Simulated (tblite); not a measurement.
# GaAs at GFN1-xTB (tblite): moving one setting at a time

Which settings matter? One reference run, then one change at a time; some changes are unwise on purpose.

Method: GFN1-xTB (tblite), atoms fixed, no spin polarisation, in tblite 0.8.0.

**1. The starting structure**

The structure is hexagonal, space group P6_3mc (No. 186). The conventional cell has a = 3.994 Å, b = 3.994 Å, c = 6.585 Å, α = 90.00°, β = 90.00°, γ = 120.00°. Ga (site symmetry 3m) is surrounded by 4 As at 2.45 to 2.46 Å. As (site symmetry 3m) is surrounded by 4 Ga at 2.45 to 2.46 Å.

Coordinates:

```
Ga As
1.0
     3.99439    0.00000    0.00000
    -1.99720    3.45925    0.00000
     0.00000    0.00000    6.58457
Ga As
2 2
Direct
  0.33333 0.66667 0.00059
  0.66667 0.33333 0.50059
  0.33333 0.66667 0.37441
  0.66667 0.33333 0.87441
```

The structure type (wurtzite) is imposed and need not be the compound's stable one.

**2. The reference run**

File run.py:

```python
import json
from ase import Atoms
from ase.build import make_supercell
from ase.units import Bohr, GPa, Hartree
from tblite.interface import Calculator

atoms = Atoms(['Ga', 'Ga', 'As', 'As'],
              cell=[[3.99439242, 0.0, 0.0], [-1.99719621, 3.45924531, 0.0], [0.0, 0.0, 6.58456638]],
              scaled_positions=[[0.333333333, 0.666666667, 0.000588841], [0.666666667, 0.333333333, 0.500588841], [0.333333333, 0.666666667, 0.374411159], [0.666666667, 0.333333333, 0.874411159]],
              pbc=True)
cluster = make_supercell(atoms, [[3, 0, 0], [0, 3, 0], [0, 0, 2]])
calc = Calculator('GFN1-xTB', cluster.numbers, cluster.positions / Bohr, lattice=cluster.cell[:] / Bohr, periodic=cluster.pbc)
calc.set('temperature', 0.02 / Hartree)
calc.set('max-iter', 150)
res = calc.singlepoint()
levels = res.get('orbital-energies') * Hartree
nv = round(res.get('orbital-occupations').sum() / 2)
cells = len(cluster) // len(atoms)
out = {'energy_per_cell': res.get('energy') * Hartree / cells, 'homo': levels[nv - 1], 'lumo': levels[nv],
       'stress': (-res.get('virial') * Hartree / cluster.get_volume() / GPa).tolist(), 'charges': res.get('charges')[:len(atoms)].tolist(), 'electrons': 2 * nv / cells}
json.dump(out, open('results.json', 'w'))
for key, value in out.items():
    print(key, value)
```

Launch:

```
$ python run.py
```

The log of the run:

```text
------------------------------------------------------------
  cycle        total energy    energy error   density error
------------------------------------------------------------
      1     -134.4201966816  -1.3431004E+02   4.1398873E-01
      2     -128.6291859266   5.7910108E+00   3.8193330E-01
      3     -119.0906893488   9.5384966E+00   4.1686886E-01
      4     -135.0498443579  -1.5959155E+01   2.8653819E-02
      5     -135.0560802424  -6.2358844E-03   2.6713991E-02
      6     -135.0888971297  -3.2816887E-02   2.5358259E-03
      7     -135.0899199721  -1.0228424E-03   1.0993028E-03
      8     -135.0899843569  -6.4384731E-05   7.0807517E-04
      9     -135.0899982795  -1.3922633E-05   5.7230103E-04
     10     -135.0900181767  -1.9897195E-05   1.5023820E-04
     11     -135.0900206427  -2.4659523E-06   2.2569484E-06
     12     -135.0900206421   5.8193450E-10   3.1410596E-06
------------------------------------------------------------

 total:                                   6.446 sec
energy_per_cell -204.22148331840285
homo -6.1600297812177285
lumo -5.606628508446017
stress [[5.019848210193974, -9.168460645197616e-05, 4.887902280783149e-07], [-9.168460645209019e-05, 5.019742295416613, -2.8220955736974054e-07], [4.88790227947528e-07, -2.8220955734808614e-07, 2.2704557681324413]]
charges [0.026254239072987573, 0.026272386457425634, -0.026254180722102782, -0.026257903641441926]
electrons 16.0
```

Run time: 7.1 s. Hardware: 1 thread of Arm Neoverse V1, shared host; peak memory 0.15 GiB.

Gap 0.55 eV; pressure 4.1 GPa. The 72 atoms of the cluster fold only a few k-points onto the zone centre, so gap and energy may not be converged in the cluster's size.

**3. Change: temperature = 0.001**

Changes to run.py since step 2:

```diff
@@ -12,3 +12,3 @@
 calc = Calculator('GFN1-xTB', cluster.numbers, cluster.positions / Bohr, lattice=cluster.cell[:] / Bohr, periodic=cluster.pbc)
-calc.set('temperature', 0.02 / Hartree)
+calc.set('temperature', 0.001 / Hartree)
 calc.set('max-iter', 150)
```

Launch:

```
$ python run.py
```

The log of the run:

```text
------------------------------------------------------------
  cycle        total energy    energy error   density error
------------------------------------------------------------
      1     -134.4203975713  -1.3431024E+02   4.1400567E-01
      2     -128.6315360303   5.7888615E+00   3.8189228E-01
      3     -119.0759599749   9.5555761E+00   4.1700991E-01
      4     -135.0498068930  -1.5973847E+01   2.8663852E-02
      5     -135.0560234297  -6.2165367E-03   2.6731328E-02
      6     -135.0888957523  -3.2872323E-02   2.5373795E-03
      7     -135.0899198210  -1.0240687E-03   1.1000317E-03
      8     -135.0899843134  -6.4492379E-05   7.0850803E-04
      9     -135.0899982462  -1.3932821E-05   5.7269040E-04
     10     -135.0900181713  -1.9925133E-05   1.5027843E-04
     11     -135.0900206386  -2.4672456E-06   2.2585399E-06
     12     -135.0900206380   5.8051342E-10   3.1400033E-06
------------------------------------------------------------

 total:                                   6.418 sec
energy_per_cell -204.22148331223724
homo -6.160029686615638
lumo -5.606628492278154
stress [[5.019844100565173, -9.168460073622488e-05, 4.887916891317202e-07], [-9.1684600735951e-05, 5.019738185794335, -2.8220638141579094e-07], [4.887916891948921e-07, -2.822063812602127e-07, 2.270451445933132]]
charges [0.026254250257069678, 0.026272399383212353, -0.026254198588224642, -0.02625792279082284]
electrons 16.0
```

Wall time 7 s (1 thread of Arm Neoverse V1, shared host); peak memory 0.15 GiB.

Against the reference run the gap moves by 0.00 eV and the energy by 0.0 meV/atom.

**4. Change: mixer-damping = 0.7**

Changes to run.py since step 3:

```diff
@@ -12,4 +12,5 @@
 calc = Calculator('GFN1-xTB', cluster.numbers, cluster.positions / Bohr, lattice=cluster.cell[:] / Bohr, periodic=cluster.pbc)
-calc.set('temperature', 0.001 / Hartree)
+calc.set('temperature', 0.02 / Hartree)
 calc.set('max-iter', 150)
+calc.set('mixer-damping', 0.7)
 res = calc.singlepoint()
```

Launch:

```
$ python run.py
```

The log of the run:

```text
------------------------------------------------------------
  cycle        total energy    energy error   density error
------------------------------------------------------------
      1     -134.4201966816  -1.3431004E+02   4.1398873E-01
      2     -110.9597462388   2.3460450E+01   5.2488005E-01
      3     -71.40758734356   3.9552159E+01   7.9774519E-01
      4     -135.0517577390  -6.3644170E+01   4.4908922E-02
      5     -135.0468446161   4.9131230E-03   3.6397269E-02
      6     -135.0789848268  -3.2140211E-02   8.8702013E-03
      7     -135.0885862313  -9.6014045E-03   5.1101129E-03
      8     -135.0896740693  -1.0878380E-03   1.8188124E-03
      9     -135.0899794764  -3.0540708E-04   7.0739285E-04
     10     -135.0899822782  -2.8017963E-06   5.8374532E-04
     11     -135.0900203954  -3.8117245E-05   5.3274066E-05
     12     -135.0900206105  -2.1503175E-07   1.8554659E-05
------------------------------------------------------------

 total:                                   6.413 sec
energy_per_cell -204.22148327063115
homo -6.159992946357192
lumo -5.6065589230278725
stress [[5.019794600843479, -9.165226072010543e-05, 4.882840481601606e-07], [-9.165226072000697e-05, 5.019688723415403, -2.819100410967776e-07], [4.882840480709367e-07, -2.819100409919981e-07, 2.270367840987481]]
charges [0.02627823760464737, 0.026288418536182467, -0.026261773720834714, -0.02626653262245915]
electrons 16.0
```

Run time: 7 s. Hardware: 1 thread of Arm Neoverse V1, shared host; peak memory 0.15 GiB.

Against the reference run the gap moves by 0.00 eV and the energy by 0.0 meV/atom.

**5. Change: mixer-damping = 0.1**

Changes to run.py since step 4:

```diff
@@ -14,3 +14,3 @@
 calc.set('max-iter', 150)
-calc.set('mixer-damping', 0.7)
+calc.set('mixer-damping', 0.1)
 res = calc.singlepoint()
```

Launch:

```
$ python run.py
```

The log of the run:

```text
------------------------------------------------------------
  cycle        total energy    energy error   density error
------------------------------------------------------------
      1     -134.4201966816  -1.3431004E+02   4.1398873E-01
      2     -135.0806708471  -6.6047417E-01   3.7663403E-01
      3     -135.0814047801  -7.3393296E-04   2.8762839E-01
      4     -135.0898193015  -8.4145215E-03   2.0537991E-02
      5     -135.0896869355   1.3236600E-04   1.2372778E-02
      6     -135.0900202568  -3.3332124E-04   8.1901774E-05
      7     -135.0900206407  -3.8397127E-07   1.3359583E-05
------------------------------------------------------------

 total:                                   5.884 sec
energy_per_cell -204.22148331637834
homo -6.160008140579414
lumo -5.606603037588704
stress [[5.0198499921195, -9.167830359736974e-05, 4.886680574333066e-07], [-9.16783035969619e-05, 5.019744084619466, -2.821292021068166e-07], [4.886680574318254e-07, -2.821292020713083e-07, 2.2704531633901484]]
charges [0.0262641261839216, 0.026272953222733986, -0.026269503952093265, -0.02628334352060918]
electrons 16.0
```

Wall time 6.5 s (1 thread of Arm Neoverse V1, shared host); peak memory 0.15 GiB.

Against the reference run the gap moves by 0.00 eV and the energy by 0.0 meV/atom.

**6. Change: charge = 2.0**

Changes to run.py since step 5:

```diff
@@ -11,6 +11,5 @@
 cluster = make_supercell(atoms, [[3, 0, 0], [0, 3, 0], [0, 0, 2]])
-calc = Calculator('GFN1-xTB', cluster.numbers, cluster.positions / Bohr, lattice=cluster.cell[:] / Bohr, periodic=cluster.pbc)
+calc = Calculator('GFN1-xTB', cluster.numbers, cluster.positions / Bohr, lattice=cluster.cell[:] / Bohr, charge=2.0, periodic=cluster.pbc)
 calc.set('temperature', 0.02 / Hartree)
 calc.set('max-iter', 150)
-calc.set('mixer-damping', 0.1)
 res = calc.singlepoint()
```

Launch:

```
$ python run.py
```

The log of the run:

```text
------------------------------------------------------------
  cycle        total energy    energy error   density error
------------------------------------------------------------
      1     -131.4812996205  -1.3137114E+02   4.2224187E-01
      2     -104.2779027872   2.7203397E+01   6.3191126E-01
      3     -133.8994549163  -2.9621552E+01   2.2099876E-01
      4     -134.5816960724  -6.8224116E-01   1.6935197E-02
      5     -134.5783391728   3.3568996E-03   7.2027531E-03
      6     -134.5120470590   6.6292114E-02   1.9543035E-02
      7     -134.5818988958  -6.9851837E-02   1.0112208E-03
      8     -134.5819989361  -1.0004030E-04   2.6846801E-04
      9     -134.5820019854  -3.0492360E-06   1.6358931E-04
     10     -134.5820045119  -2.5264962E-06   9.9836728E-05
     11     -134.5820020040   2.5078022E-06   1.4887243E-04
     12     -134.5820055323  -3.5282936E-06   1.7208158E-05
     13     -134.5820055747  -4.2326946E-08   8.7170066E-06
------------------------------------------------------------

 total:                                   6.541 sec
energy_per_cell -203.45349475699328
homo -7.720944937654304
lumo -7.720944930640021
stress [[3.5201909646305958, -6.549847323235635e-05, 3.4952436435184263e-07], [-6.549847323197386e-05, 3.520115300810915, -2.017982961245029e-07], [3.4952436436882633e-07, -2.0179829605668337e-07, 1.1348331201488195]]
charges [0.04113322909751896, 0.041156687298448735, 0.01440478029282255, 0.014396615197765195]
electrons 15.88888888888889
```

Run time: 7.2 s. Hardware: 1 thread of Arm Neoverse V1, shared host; peak memory 0.15 GiB.

A charged periodic cell is another system, so nothing is compared.

**7. Change: cluster = 1x1x1**

Changes to run.py since step 6:

```diff
@@ -10,4 +10,4 @@
               pbc=True)
-cluster = make_supercell(atoms, [[3, 0, 0], [0, 3, 0], [0, 0, 2]])
-calc = Calculator('GFN1-xTB', cluster.numbers, cluster.positions / Bohr, lattice=cluster.cell[:] / Bohr, charge=2.0, periodic=cluster.pbc)
+cluster = make_supercell(atoms, [[1, 0, 0], [0, 1, 0], [0, 0, 1]])
+calc = Calculator('GFN1-xTB', cluster.numbers, cluster.positions / Bohr, lattice=cluster.cell[:] / Bohr, periodic=cluster.pbc)
 calc.set('temperature', 0.02 / Hartree)
```

Launch:

```
$ python run.py
```

The log of the run:

```text
------------------------------------------------------------
  cycle        total energy    energy error   density error
------------------------------------------------------------
      1     -5.702000832771  -5.6958810E+00   7.9819874E-01
      2    -0.4631068320781   5.2388940E+00   1.2472013E+00
      3     -5.660431200262  -5.1973244E+00   6.3943129E-01
      4     -6.610035544931  -9.4960434E-01   2.5846985E-01
      5     -6.625102675183  -1.5067130E-02   2.3508217E-01
      6     -6.651355547901  -2.6252873E-02   1.2666564E-01
      7     -6.620413102228   3.0942446E-02   1.4908045E-01
      8     -6.627276938915  -6.8638367E-03   1.6368738E-01
      9     -6.650857697299  -2.3580758E-02   6.1600389E-02
     10     -6.654364063060  -3.5063658E-03   3.4703659E-02
     11     -6.655816522171  -1.4524591E-03   7.6095988E-03
     12     -6.655880456642  -6.3934471E-05   1.3715265E-03
     13     -6.655882488350  -2.0317083E-06   1.6327204E-04
     14     -6.655882527671  -3.9320337E-08   4.8048123E-05
     15     -6.655882531682  -4.0109924E-09   4.8372237E-06
------------------------------------------------------------

 total:                                   0.315 sec
energy_per_cell -181.115788902434
homo -7.9235987920427196
lumo -7.923598780737364
stress [[102.59779328412135, -0.00014445960263479715, 9.042038035601812e-07], [-0.00014445960263463885, 102.59762707713953, -5.220532500913225e-07], [9.042038041782218e-07, -5.220532549201163e-07, 75.47636912160722]]
charges [0.05827654288034184, 0.05828038648817335, -0.058277774638189006, -0.05827915473033604]
electrons 16.0
```

It took 0.93 s on 1 thread of Arm Neoverse V1, shared host; peak memory 0.095 GiB.

Against the reference run the gap moves by -0.55 eV and the energy by +5776.4 meV/atom. One cell at the zone centre alone can't describe the crystal.

**8. Results**

| change | ends | gap (eV) | energy (meV/atom) | pressure (GPa) | time |
| --- | --- | --- | --- | --- | --- |
| none | converged | 0.55 | 0 | 4.1 | 7.1 s |
| temperature = 0.001 | converged | 0.00 | 0.0 | 0.0 | 7 s |
| mixer-damping = 0.7 | converged | 0.00 | 0.0 | 0.0 | 7 s |
| mixer-damping = 0.1 | converged | 0.00 | 0.0 | 0.0 | 6.5 s |
| charge = 2.0 | converged | – | – | – | 7.2 s |
| cluster = 1x1x1 | converged | -0.55 | +5776.4 | +89.5 | 0.93 s |

The first row holds values, the others changes from it. Keys are the program's: temperature in eV (tblite) or K (CP2K), cutoffs in Ry, CUTOFP in Å. Among the numerical settings, cluster = 1x1x1 moves the energy most (+5776.4 meV/atom). The changed runs test settings; they are no properties of the crystal.
